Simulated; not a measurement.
Molecular dynamics on a 2×2×1 supercell (16 atoms) of AlGaAs2 (ordering on rocksalt), relaxed with r2SCAN. Forces come from PBE: a Langevin thermostat at fixed volume, 600 K, steps of 1 fs. Spin polarisation is off, nuclei are classical, and the run is far too short for thermal averages. The structure comes from a prototype and may be hypothetical.

```yaml
crystal:
  lattice:
    - [7.4934525735, 0.0, 0.0]
    - [0.0, 7.4934525735, 0.0]
    - [0.0, 0.0, 5.2999953602]
  atoms:
    - { symbol: Al, position: [0.0, 0.0, 0.0] }
    - { symbol: As, position: [0.0, 0.0, 0.5] }
    - { symbol: Ga, position: [0.25, 0.25, 0.5] }
    - { symbol: As, position: [0.25, 0.25, 0.0] }
    - { symbol: Al, position: [0.0, 0.5, 0.0] }
    - { symbol: As, position: [0.0, 0.5, 0.5] }
    - { symbol: Ga, position: [0.25, 0.75, 0.5] }
    - { symbol: As, position: [0.25, 0.75, 0.0] }
    - { symbol: Al, position: [0.5, 0.0, 0.0] }
    - { symbol: As, position: [0.5, 0.0, 0.5] }
    - { symbol: Ga, position: [0.75, 0.25, 0.5] }
    - { symbol: As, position: [0.75, 0.25, 0.0] }
    - { symbol: Al, position: [0.5, 0.5, 0.0] }
    - { symbol: As, position: [0.5, 0.5, 0.5] }
    - { symbol: Ga, position: [0.75, 0.75, 0.5] }
    - { symbol: As, position: [0.75, 0.75, 0.0] }
kpoints:
  mp_grid: { grid: [2, 2, 4] }
hamiltonian:
  xc: pbe
scf:
  occupations: { method: fermi_dirac, width: 0.052 }
md:
  ensemble: nvt_langevin
  temperature: 600
  timestep: 1.0
  n_steps: 40
  initial_velocities: maxwell_boltzmann
  seed: 7993
```

Run as `dft run input.yaml --threads 4 --pin off --max-ram 3686MiB --backend cpu --events-out ev --progress --plain --runs-dir out`. Wall time 3.8 min on 4 threads of Arm Neoverse V2, on a shared host; peak host memory 1.3 GiB.

Task: How do temperature and energy develop?

Result: The temperature starts at 562 K, is lowest at step 33 (313 K, 33 fs) and ends at 333 K. The thermostat hasn't had time to restore it. The atoms start on their lattice sites with kinetic energy alone, so much of it first passes into potential energy. By the last step the atoms have moved 0.15 Å in the root mean square, the drift of the whole cell taken out, 0.24 Å at most.

| step | t (fs) | T (K) | free energy F from step 0 (meV/atom) | kinetic energy (meV/atom) | largest force (eV/Å) |
| --- | --- | --- | --- | --- | --- |
| 0 | 0 | 562 | 0.0 | 72.7 | 0.00 |
| 1 | 1 | 522 | 0.0 | 67.5 | 0.04 |
| 2 | 2 | 503 | 0.1 | 65.0 | 0.07 |
| 3 | 3 | 547 | 0.2 | 70.7 | 0.10 |
| 4 | 4 | 571 | 0.4 | 73.8 | 0.13 |
| 5 | 5 | 581 | 0.6 | 75.1 | 0.16 |
| 6 | 6 | 550 | 0.8 | 71.0 | 0.19 |
| 7 | 7 | 540 | 1.1 | 69.8 | 0.21 |
| 8 | 8 | 534 | 1.4 | 69.1 | 0.24 |
| 9 | 9 | 556 | 1.8 | 71.8 | 0.26 |
| 10 | 10 | 535 | 2.2 | 69.1 | 0.28 |
| 11 | 11 | 551 | 2.7 | 71.2 | 0.30 |
| 12 | 12 | 556 | 3.3 | 71.8 | 0.33 |
| 13 | 13 | 544 | 3.9 | 70.3 | 0.35 |
| 14 | 14 | 555 | 4.6 | 71.8 | 0.37 |
| 15 | 15 | 521 | 5.4 | 67.3 | 0.39 |
| 16 | 16 | 518 | 6.2 | 66.9 | 0.41 |
| 17 | 17 | 505 | 7.1 | 65.3 | 0.43 |
| 18 | 18 | 485 | 8.1 | 62.6 | 0.45 |
| 19 | 19 | 437 | 9.1 | 56.5 | 0.48 |
| 20 | 20 | 462 | 10.1 | 59.7 | 0.53 |
| 21 | 21 | 460 | 11.2 | 59.5 | 0.57 |
| 22 | 22 | 458 | 12.3 | 59.2 | 0.62 |
| 23 | 23 | 421 | 13.5 | 54.5 | 0.66 |
| 24 | 24 | 390 | 14.7 | 50.4 | 0.70 |
| 25 | 25 | 390 | 15.8 | 50.4 | 0.74 |
| 26 | 26 | 417 | 17.0 | 54.0 | 0.77 |
| 27 | 27 | 403 | 18.2 | 52.1 | 0.82 |
| 28 | 28 | 356 | 19.5 | 46.0 | 0.87 |
| 29 | 29 | 351 | 20.7 | 45.4 | 0.91 |
| 30 | 30 | 330 | 21.9 | 42.6 | 0.95 |
| 31 | 31 | 326 | 23.1 | 42.2 | 0.99 |
| 32 | 32 | 321 | 24.3 | 41.4 | 1.04 |
| 33 | 33 | 313 | 25.5 | 40.5 | 1.08 |
| 34 | 34 | 328 | 26.7 | 42.4 | 1.11 |
| 35 | 35 | 347 | 27.9 | 44.9 | 1.15 |
| 36 | 36 | 333 | 29.1 | 43.0 | 1.18 |
| 37 | 37 | 368 | 30.3 | 47.6 | 1.22 |
| 38 | 38 | 362 | 31.5 | 46.8 | 1.25 |
| 39 | 39 | 344 | 32.7 | 44.5 | 1.28 |
| 40 | 40 | 333 | 33.9 | 43.1 | 1.32 |

Positions (Å) and forces (eV/Å) at step 40:
```
Al   0.007  -0.038  -0.010     0.162   0.220  -0.016
As  -0.226   0.105   2.638     1.308  -0.130  -0.047
Ga   1.959   2.028   2.722    -0.260  -0.256   0.147
As   1.801   1.929   0.094     0.701  -0.470  -0.302
Al   0.055   3.651   0.157    -0.376   0.379  -0.500
As  -0.188   3.794   2.626     0.501  -0.021   0.449
Ga   1.770   5.592   2.619     0.199   0.037  -0.050
As   1.733   5.615  -0.062     0.885  -0.052   0.071
Al   3.775   0.087  -0.104    -0.185  -0.367   0.133
As   3.743  -0.006   2.573    -0.311  -0.198   0.113
Ga   5.621   1.812   2.732    -0.871   0.835   0.049
As   5.675   1.780   0.054    -0.459   0.115  -0.238
Al   3.778   3.671   0.033     0.052   0.228  -0.615
As   3.812   3.794   2.489     0.137   0.218   0.782
Ga   5.690   5.724   2.646    -0.699  -0.237  -0.019
As   5.785   5.566  -0.022    -0.785  -0.301   0.043
```
